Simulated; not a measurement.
**Structure optimisation: palladium, dhcp**

Level of theory: DFT, BLYP, plane waves (420 eV) with PAW, scalar-relativistic. The PAW files were generated under PBE, with cores re-solved for the functional.

k-point mesh 13×13×4, Fermi-Dirac smearing 0.05 eV, starting moments 0.50 ×4 μB. Cell and atoms relax.

Starting structure:

```yaml
crystal:
  lattice:
    - [2.7505001182, 0.0, 0.0]
    - [-1.3752500591, 2.3820029755, 0.0]
    - [0.0, 0.0, 8.9831333861]
  atoms:
    - { symbol: Pd, position: [0.0, 0.0, 0.0], spin: 0.5 }
    - { symbol: Pd, position: [0.0, 0.0, 0.5], spin: 0.5 }
    - { symbol: Pd, position: [0.3333333333, 0.6666666667, 0.25], spin: 0.5 }
    - { symbol: Pd, position: [0.6666666667, 0.3333333333, 0.75], spin: 0.5 }
hamiltonian:
  xc: blyp
  pseudopotentials:
    kind: paw
    paw:
      Pd: "pseudopotentials/Pd.paw"
basis:
  ecutwfc: 420
  fft_grid_basis: typed
kpoints:
  mp_grid: { grid: [13, 13, 4], shift: [0, 0, 0] }
magnetization:
  spin_polarized: true
scf:
  occupations: { method: fermi_dirac, width: 0.05 }
relax:
  max_steps: 60
  f_tol: 0.01
  cell: {}
output:
  write_density: true
  write_potential: true
  elf: true
  volumetric_format: npy
```

**Question.** The pressure at the start is 19.2 GPa. By how much does the volume change?

**Answer.** From 14.71 to 16.37 Å³ per atom, 11.3 %. The final cell has a = 2.835 Å, c = 9.411 Å (c/a = 3.320).

**Question.** How much energy does the relaxation gain?

**Answer.** 89.3 meV per atom.

**Question.** Which magnetic state does it end in?

**Answer.** non-magnetic.

Run time: the BLYP relaxation behind this (4 atoms in its input) needed 75 s of wall time on 2 threads of Intel Xeon 6975P-C (Granite Rapids). The host was shared with other jobs. The program was a development build.
